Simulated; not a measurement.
Method: DFT PBE, scalar-relativistic, plane waves, PAW. Settings: cutoff 420 eV, Γ-centred meshes spaced at most about 0.3 Å⁻¹, and about 0.25 Å⁻¹ or finer for metals (2π included), Gaussian smearing. No spin polarisation.

These are static total energies at zero pressure.

Two relaxed structures of BaBCl₃:

1.

```
Ba B Cl
1.0
     6.27118    0.00000    0.00000
    -3.13559    5.43100    0.00000
     0.00000    0.00000    6.35195
Ba B Cl
1 1 3
Direct
  0.00000 0.00000 0.50000
  0.00000 0.00000 0.00000
  0.50000 0.00000 0.50000
  0.00000 0.50000 0.50000
  0.50000 0.50000 0.50000
```

2.

```
Ba B Cl
1.0
     4.13796    0.00000    0.00000
     0.00000    4.13796    0.00000
     0.00000    0.00000   11.82273
Ba B Cl
1 1 3
Direct
  0.00000 0.00000 0.00000
  0.00000 0.00000 0.50000
  0.00000 0.50000 0.16628
  0.50000 0.00000 0.83372
  0.50000 0.50000 0.50000
```

**Question.** Which is lower in energy, and by how much?

**Answer.** Cell 2 is lower, by 0.50 eV/atom. Cell 1 has space group P6/mmm (No. 191), 43.3 Å³/atom and no gap on its mesh; cell 2 has space group P-4m2 (No. 115), 40.5 Å³/atom and a gap of 1.83 eV. The shortest distance is 3.14 Å (Ba–Cl and Cl–Cl) in cell 1 and 2.85 Å (Ba–Cl) in cell 2. In cell 1, around Ba lie 6 Cl at 3.14 Å and 2 B at 3.18 Å; B is surrounded by 2 Ba at 3.18 Å; around Cl lie 4 Cl at 3.14 Å and 2 Ba at 3.14 Å. In cell 2, Ba has 4 Cl at 2.85 Å; B has 4 Cl at 2.93 Å (long against covalent radii, as for large ions); Cl on a site of symmetry 2mm is surrounded by 2 Ba at 2.85 Å; 1 more site not described. Both come from invented guesses. The lowest form computed isn't among them: it has the cubic perovskite type, space group Pm-3m (No. 221), 23.5 Å³/atom and lies 0.40 eV/atom below the best shown.

Weakly bound directions are ill-defined at this level, which has no dispersion term (P-4m2), and this can change margins and order among such cells. Kohn–Sham gaps at this level usually fall short of measured ones. A magnetic state wasn't ruled out in cells without spin, among them P6/mmm. Cells relaxed within their symmetry can be saddle points. Some structure types and database cells were kept out of the candidates from the start, so a known form may be missing.
